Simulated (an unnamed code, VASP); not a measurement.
**Two plane-wave programs on HC18N**

```
CELL_PARAMETERS angstrom
7.39800 0.00000 0.00000
-3.69900 6.40686 0.00000
0.00000 0.00000 12.00000
ATOMIC_POSITIONS crystal
C 0.01667 0.01887 0.07955
C 0.24015 0.13675 0.10447
C 0.02122 0.35534 0.07223
C 0.24460 0.46766 0.07169
C 0.02350 0.68821 0.07682
C 0.24092 0.79461 0.07950
C 0.35884 0.01811 0.10434
C 0.58292 0.13587 0.07971
C 0.35790 0.36083 0.07980
C 0.57485 0.46621 0.07734
C 0.35439 0.68734 0.07157
C 0.57740 0.79916 0.07215
C 0.68975 0.02254 0.07164
C 0.90942 0.13233 0.07160
C 0.68829 0.35280 0.07729
C 0.91122 0.46515 0.07276
C 0.68721 0.68915 0.07273
C 0.91027 0.80146 0.07682
N 0.30581 0.08368 0.21010
H 0.17777 0.95544 0.24373
```

Alike in both runs: functional PBEsol; k mesh 2 × 2 × 1; occupations fermi-dirac, width 0.02 eV; no spin polarisation.

The unnamed code relaxed the structure, and its values are those at the end. VASP's run is a single point on that final structure, the one shown.

|  | VASP | unnamed code |
| --- | --- | --- |
| version | VASP 6.6.1 | unnamed code |
| potentials or method | VASP PAW PBE potentials, release 64 (C, N, H) | scalar-relativistic, plane waves, PAW |
| plane-wave cutoff (eV) | 520 | 420 |
| valence electrons in the cell | 78 | 78 |

```csv
,VASP,unnamed code,unnamed code less VASP
rms of the force components (eV/Å),0.026,0.008,-0.0185
```

With one functional, cell and mesh, what is left measures potentials, basis and numerics.

Caveats: the k mesh is coarse (spacing up to 0.49 Å⁻¹), so the values aren't converged; the PAW data sets were made with another functional, which shifts forces and pressure a little (VASP). PBEsol gaps usually lie below the measured ones, often by a third to a half.

How long it took:

|  | unnamed code | VASP |
| --- | --- | --- |
| wall time | 139 s | not given |
| run on | 1 thread | 1 core |
| processor | Arm Neoverse V1 | Intel Xeon 6975P-C (Granite Rapids) |
| launch command | `dft run input.yaml --threads 1 --pin off --max-ram 3072MiB --backend cpu --events-out ev --progress --plain --runs-dir out` | `mpirun -np 1 vasp_std > vasp.out` |

Each time is that of a single run on a shared host, so it is rough. The unnamed code's time covers its whole relaxation, of 17 steps. The unnamed code was a development build.
